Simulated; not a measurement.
This log comes from an electronic-structure code, run on MgZnO2 as one 4-atom ordering (P3m1) on the wurtzite lattice. The geometry is the r2SCAN minimum.

The cell:
```
CELL_PARAMETERS angstrom
3.26070 0.00000 0.00000
-1.63035 2.82385 0.00000
0.00000 0.00000 5.12914
ATOMIC_POSITIONS crystal
Mg 0.33333 0.66667 0.99129
Zn 0.66667 0.33333 0.49741
O 0.33333 0.66667 0.37801
O 0.66667 0.33333 0.88328
```

Output, abridged:
```
Crystal: 4 atoms, lattice volume = 47.228 Å³
Basis set: ecut = 500 eV, 1177 PW (Γ)
Bands: 21, of which v1, the nominal top of the filled ones, is band 17 counted from 1 (16 counted from 0)
Symmetry: 6 space group operations
k-points: 95 of 324 (irreducible under 2 space group operations, time reversal used)
Free energy (F): -6393.048775 eV
Fermi energy:    6.018280 eV
--- Per-component energies (eV) ---
  E_band       = -330.094950
  E_kinetic    = 561.473330
  E_local      = -3886.194499
  E_nonlocal   = 813.969009
  E_hartree    = 1500.434473
  E_xc         = -298.866632
  E_vxc        = -306.085970
  E_paw        = -2470.132289
  E_vpaw       = -533.513206
  E_vtau       = 19.385636
  E_ewald      = -2613.461339
  E_core_change = -0.272709
--- Band table (eV; the first three rows and the last of 95) ---
  k-point 0: bands = […, 1.8123, 4.5896, 4.5896, 5.7605, 6.0183, 6.0183, 8.3314, 13.5801, 15.7170, 20.2492]
  k-point 1: bands = […, 2.0253, 4.6308, 4.6308, 5.1580, 5.9939, 5.9939, 9.2486, 12.7751, 16.5340, 20.0999]
  k-point 2: bands = […, 2.3944, 4.6475, 4.6732, 4.6732, 5.9680, 5.9680, 10.4592, 11.6551, 18.1908, 18.4011]
  k-point 94: bands = […, 2.6726, 2.9898, 3.9137, 4.3251, 4.7033, 5.2192, 13.0924, 13.4927, 15.9361, 16.7820]
--- Dielectric response (ions clamped): 3 representative field directions + reference, inside a basis on a mesh of 1152 k-points ---
  ε∞ (high-frequency dielectric tensor):
        3.443240     0.000000     0.000000
        0.000000     3.443240     0.000000
        0.000000     0.000000     3.415472
  Born effective charges Z* (e; rows j = field, columns β = displacement):
    site 0:
         1.80064    0.00000    0.00000
         0.00000    1.80064    0.00000
         0.00000    0.00000    2.03987
    site 1:
         2.07825    0.00000    0.00000
         0.00000    2.07825    0.00000
         0.00000    0.00000    1.90824
    site 2:
        -2.15186    0.00000    0.00000
         0.00000   -2.15186    0.00000
         0.00000    0.00000   -1.82295
    site 3:
        -1.72703    0.00000    0.00000
         0.00000   -1.72703    0.00000
         0.00000    0.00000   -2.12516
  ε∞ is read to err by 8.5e-3, Z* by 1.3e-2 e
```

Problem. Reconstruct the input.

Solution.
```yaml
crystal:
  # lattice and atoms as above
kpoints:
  mp_grid: { grid: [9, 9, 4] }
hamiltonian:
  xc: r2scan
scf:
  occupations: { method: fixed }
dielectric: {}
```
The term E_vtau belongs to a meta-GGA, which reads the kinetic-energy density. A response with clamped ions alone is the dielectric block. The lines shown narrow the functional down without fixing it; this is the one that was run. This is the file that was run; thresholds and some counts can't be read off the log exactly.

Run as `dft run input.yaml --threads 2 --pin off --max-ram 2211MiB --backend cpu --events-out ev --progress --plain --runs-dir out`. It took 4.8 min on 2 threads of Arm Neoverse V1, with other jobs on the host, load about 0.6 per core; peak host memory 1.8 GiB.

The calculation is spin-unpolarised, and the structure need not be a phase that has been made.
